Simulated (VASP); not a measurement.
# Cs: nudged elastic band

Cs, defect, 15 atoms in the cell. PBE, nudged elastic band; PAW potentials Cs_sv (PBE set).

Path: a Cs atom hops into a neighbouring Cs vacancy; Moving images: 1.

## Input

INCAR.step1:
```
SYSTEM = Cs
ALGO = Normal ; EDIFF = 1E-6
EDIFFG = -0.02 ; ENCUT = 250
IBRION = 2 ; ISIF = 2
ISMEAR = 1 ; KPAR = 4
LASPH = .TRUE. ; LCHARG = .FALSE.
LREAL = .FALSE. ; LWAVE = .FALSE.
NELM = 100 ; NSW = 100
POTIM = 0.5 ; PREC = Normal
SIGMA = 0.1
```

INCAR.step3, as INCAR.step1 but for:
```
- EDIFFG = -0.02
- IBRION = 2
- ISIF = 2
- POTIM = 0.5
+ EDIFFG = -0.05
+ IBRION = 1
+ IMAGES = 1
+ POTIM = 0.3
+ SPRING = -5
```

KPOINTS:
```
k-points
0
Gamma
  2 2 2
```

00/POSCAR:
```
Cs
1.0
   -5.5192572500     10.0516815000      8.9880748700
    5.5192572500    -10.0516815000      8.9880748700
    5.5192572500     10.0516815000     -8.9880748700
Cs
15
Direct
    0.3239687519      0.0030738491      0.5770426010
    0.3244303706      0.5030381289      0.0774684995
    0.8242853322      0.0029123195      0.0771976517
    0.1761289759      0.4959061292      0.4216197188
    0.6757135896      0.9954907429      0.4216197188
    0.6761668820      0.4982973519      0.9232653548
    0.1749680029      0.9970984728      0.9232653548
    0.4298238427      0.2556318738      0.4302328647
    0.9246009909      0.7504090220      0.4302328647
    0.9271173915      0.2545173917      0.9285661075
    0.4240487158      0.7514487159      0.9285661075
    0.5748182887      0.7484699385      0.5732882272
    0.0739766491      0.2441137178      0.5680903669
    0.0733627386      0.7492360964      0.0725988350
    0.5742176777      0.2450067646      0.0692244423
```

01/POSCAR:
```
Cs
1.0
   -5.5192572500     10.0516815000      8.9880748700
    5.5192572500    -10.0516815000      8.9880748700
    5.5192572500     10.0516815000     -8.9880748700
Cs
15
Direct
    0.3115250515     -0.0039811432      0.5716013204
    0.3104984448      0.4939101069      0.0726080887
    0.8119587959     -0.0046199274      0.0724726649
    0.1632251313      0.4892420561      0.4189261609
    0.6625910081      0.9869137129      0.4163790808
    0.6625174501      0.4900548831      0.9186395604
    0.1623378896      0.9872695068      0.9168735025
    0.6118433424      0.3696886146      0.4981964522
    0.9121573643      0.7434093174      0.4248447743
    0.9131854196      0.2454455425      0.9237632910
    0.4117230129      0.7438496146      0.9237736321
    0.5611673172      0.7394512795      0.5678836636
    0.0613448977      0.2378715694      0.5652847335
    0.0604589057      0.7390261271      0.0663594931
    0.5610941689      0.2371192549      0.0646722968
```

02/POSCAR:
```
Cs
1.0
   -5.5192572500     10.0516815000      8.9880748700
    5.5192572500    -10.0516815000      8.9880748700
    5.5192572500     10.0516815000     -8.9880748700
Cs
15
Direct
    0.2990813510     -0.0110361356      0.5661600397
    0.2965665191      0.4847820850      0.0677476780
    0.7996322597     -0.0121521744      0.0677476780
    0.1503212866      0.4825779829      0.4162326029
    0.6494684266      0.9783366828      0.4111384427
    0.6488680183      0.4818124143      0.9140137659
    0.1497077763      0.9774405407      0.9104816503
    0.7938628420      0.4837453554      0.5661600397
    0.8997137378      0.7364096128      0.4194566839
    0.8992534477      0.2363736934      0.9189604744
    0.3993973100      0.7362505134      0.9189811567
    0.5475163457      0.7304326205      0.5624791001
    0.0487131463      0.2316294211      0.5624791001
    0.0475550727      0.7288161577      0.0601201512
    0.5479706602      0.2292317452      0.0601201512
```

POSCAR.step1:
```
Cs
1.0
   -5.5192572500     10.0516815000      8.9880748700
    5.5192572500    -10.0516815000      8.9880748700
    5.5192572500     10.0516815000     -8.9880748700
Cs
15
Direct
    0.3223718000      0.0053494850      0.5777212850
    0.3223718000      0.5053494850      0.0777212850
    0.8223718000      0.0053494850      0.0777212850
    0.1776282000      0.4946505150      0.4222787150
    0.6776282000      0.9946505150      0.4222787150
    0.6776282000      0.4946505150      0.9222787150
    0.1776282000      0.9946505150      0.9222787150
    0.4276282000      0.2553494850      0.4329776850
    0.9276282000      0.7553494850      0.4329776850
    0.9276282000      0.2553494850      0.9329776850
    0.4276282000      0.7553494850      0.9329776850
    0.5723718000      0.7446505150      0.5670223150
    0.0723718000      0.2446505150      0.5670223150
    0.0723718000      0.7446505150      0.0670223150
    0.5723718000      0.2446505150      0.0670223150
```

POSCAR.step2:
```
Cs
1.0
   -5.5192572500     10.0516815000      8.9880748700
    5.5192572500    -10.0516815000      8.9880748700
    5.5192572500     10.0516815000     -8.9880748700
Cs
15
Direct
    0.3223718000      0.0053494850      0.5777212850
    0.3223718000      0.5053494850      0.0777212850
    0.8223718000      0.0053494850      0.0777212850
    0.1776282000      0.4946505150      0.4222787150
    0.6776282000      0.9946505150      0.4222787150
    0.6776282000      0.4946505150      0.9222787150
    0.1776282000      0.9946505150      0.9222787150
    0.8223718000      0.5053494850      0.5777212850
    0.9276282000      0.7553494850      0.4329776850
    0.9276282000      0.2553494850      0.9329776850
    0.4276282000      0.7553494850      0.9329776850
    0.5723718000      0.7446505150      0.5670223150
    0.0723718000      0.2446505150      0.5670223150
    0.0723718000      0.7446505150      0.0670223150
    0.5723718000      0.2446505150      0.0670223150
```

Commands (each step's output is kept before the next begins):
```
cat potpaw_PBE.64/Cs_sv/POTCAR > POTCAR
cp INCAR.step1 INCAR
cp POSCAR.step1 POSCAR
mpirun -np 8 vasp_std > vasp.out
cp POSCAR.step2 POSCAR
mpirun -np 8 vasp_std > vasp.out
# 00 and 02 hold the relaxed ends, the second shifted as a whole so that the mean position stays; the images between are interpolated (pair-distance (IDPP))
cp INCAR.step3 INCAR
mpirun -np 8 vasp_std > vasp.out
```

## Result

- Barrier (eV): 0.106
- Barrier of the reverse step (eV): 0.106
- Energy of the second end over the first (eV): 0.000
- Top of the path (share of its length): 0.50
- Length of the path (Å): 5.15
- Steps of the band: 3
- Ionic steps, all stages: 15
- Electronic steps, all stages: 126

Energy along the relaxed band:

| Image | Distance along the path (Å) | Energy above the first end (eV) | Slope along the path (eV/Å) | Largest force across the path (eV/Å) |
|---|---|---|---|---|
| 0 | 0.000 | 0.000 | relaxed end |  |
| 1 | 2.573 | 0.106 | 0.000 | 0.025 |
| 2 | 5.147 | 0.000 | relaxed end |  |

The cell is Cs (16 atoms) with one Cs atom missing.

The host is close-packed Cs, which isn't the element's stable structure.

The two ends have the same energy within 0.01 eV.

Limits: the cell holds 15 atoms, so the vacancy or interstitial meets its own images and the barrier isn't that of a lone defect; the middle image stays on the straight, symmetric line between the sites; a way around it wasn't tried; a single image in the middle can't show two humps with a dip between them, and says nothing of the springs.

VASP 6.6.1 took 670 s on 8 cores (Intel Xeon Platinum 8488C (Sapphire Rapids)), a shared host.
